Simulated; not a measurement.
## Relaxation: YCrO3

Launch command:

```bash
dft run input.yaml --threads 2 --pin off --max-ram 4096MiB --backend cpu --events-out ev --progress --plain --runs-dir out
```

The input file (plane waves):

```yaml
crystal:
  lattice:
    - [3.89403913, 0.0, 0.0]
    - [0.0, 3.89403913, 0.0]
    - [0.0, 0.0, 3.89403913]
  atoms:
    - { symbol: Cr, position: [0.0, 0.0, 0.0], spin: 3.0 }
    - { symbol: O, position: [0.5, 0.0, 0.0] }
    - { symbol: O, position: [0.0, 0.5, 0.0] }
    - { symbol: O, position: [0.0, 0.0, 0.5] }
    - { symbol: "Y", position: [0.5, 0.5, 0.5] }
kpoints:
  mp_grid: { grid: [6, 6, 6], shift: [0, 0, 0] }
magnetization:
  spin_polarized: true
scf:
  occupations: { method: gaussian, width: 0.0535 }
  lower_state_search: "off"
hamiltonian:
  pseudopotentials: { kind: paw }
  xc: pbe
basis:
  ecutwfc: 420
  fft_grid_basis: typed
relax:
  max_steps: 80
  cell: { p_target: 0.0 }
  f_tol: 0.03
output:
  forces: true
  stress: true
  eigenvalues: true
  bader: true
  populations: true
  elf: true
  write_potential: true
  volumetric_format: npy
  dos:
    e_range: [-12, 8]
    de: 0.05
    projected: { site_lists: { Cr: [Cr], O: [O], "Y": ["Y"] } }
  write_density: true
checkpoint:
  read: saved_state
```

Origin of the cell: a known structure type with other elements, at an estimated volume, so it need not be a known compound.

The saved state is a converged single point of the same cell, with its larger moments on Cr1 up.

Steps («new basis» is an SCF on plane waves selected anew at the same cell):

| step | ΔF (meV/atom) | max force component (eV/Å) | P (GPa) | volume (Å³) | SCF iterations | step was |
| --- | --- | --- | --- | --- | --- | --- |
| 1 | 0.0 | 0.000 | -9.83 | 59.05 | 10 | accepted |
| 2 | -22.5 | 0.000 | -1.60 | 56.30 | 6 | accepted |
| 3 | -23.4 | 0.000 | 0.14 | 55.79 | 5 | accepted |
| 4 | -23.4 | 0.000 | 0.00 | 55.83 | 4 | accepted |
| 5 | -21.3 | 0.000 | -0.34 | 55.83 | 7 | new basis |
| 6 | -21.4 | 0.000 | 0.00 | 55.74 | 4 | accepted |
| 7 | -21.4 | 0.000 | -0.01 | 55.74 | 6 | new basis |

Step 1, with forces in eV/Å:

```xyz
5
Lattice="3.894 0.000 0.000 0.000 3.894 0.000 0.000 0.000 3.894" Properties=species:S:1:pos:R:3:forces:R:3 pbc="T T T" step=1
Cr    0.000    0.000    0.000    0.000    0.000    0.000
O     1.947    0.000    0.000    0.000    0.000    0.000
O     0.000    1.947    0.000    0.000    0.000    0.000
O     0.000    0.000    1.947    0.000    0.000    0.000
Y     1.947    1.947    1.947    0.000    0.000    0.000
```

Step 2, with forces in eV/Å:

```xyz
5
Lattice="3.833 0.000 0.000 0.000 3.833 0.000 0.000 0.000 3.833" Properties=species:S:1:pos:R:3:forces:R:3 pbc="T T T" step=2
Cr    0.000    0.000    0.000    0.000    0.000    0.000
O     1.916    0.000    0.000    0.000    0.000    0.000
O     0.000    1.916    0.000    0.000    0.000    0.000
O     0.000    0.000    1.916    0.000    0.000    0.000
Y     1.916    1.916    1.916    0.000    0.000    0.000
```

Step 3, with forces in eV/Å:

```xyz
5
Lattice="3.821 0.000 0.000 0.000 3.821 0.000 0.000 0.000 3.821" Properties=species:S:1:pos:R:3:forces:R:3 pbc="T T T" step=3
Cr    0.000    0.000    0.000    0.000    0.000    0.000
O     1.911    0.000    0.000    0.000    0.000    0.000
O     0.000    1.911    0.000    0.000    0.000    0.000
O     0.000    0.000    1.911    0.000    0.000    0.000
Y     1.911    1.911    1.911    0.000    0.000    0.000
```

Step 5, with forces in eV/Å:

```xyz
5
Lattice="3.822 0.000 0.000 0.000 3.822 0.000 0.000 0.000 3.822" Properties=species:S:1:pos:R:3:forces:R:3 pbc="T T T" step=5
Cr    0.000    0.000    0.000    0.000    0.000    0.000
O     1.911    0.000    0.000    0.000    0.000    0.000
O     0.000    1.911    0.000    0.000    0.000    0.000
O     0.000    0.000    1.911    0.000    0.000    0.000
Y     1.911    1.911    1.911    0.000    0.000    0.000
```

Step 7, with forces in eV/Å:

```xyz
5
Lattice="3.820 0.000 0.000 0.000 3.820 0.000 0.000 0.000 3.820" Properties=species:S:1:pos:R:3:forces:R:3 pbc="T T T" step=7
Cr    0.000    0.000    0.000    0.000    0.000    0.000
O     1.910    0.000    0.000    0.000    0.000    0.000
O     0.000    1.910    0.000    0.000    0.000    0.000
O     0.000    0.000    1.910    0.000    0.000    0.000
Y     1.910    1.910    1.910    0.000    0.000    0.000
```

```
Free energy lowered by                                  : 21.4 meV/atom
Volume change                                           : -5.61 %
Final pressure                                          : -0.01 GPa
Relaxation steps listed                                 : 7
Site moments at the end (small spheres, which read low) : Cr1 +2.2 μB
Total moment                                            : 3.00 μB
```

Caveats: the relaxation held the start's symmetry, so the end may be a saddle point.

The run took 30 s on 2 threads of Arm Neoverse V2 (shared host), peak memory 0.37 GiB, from a saved density.
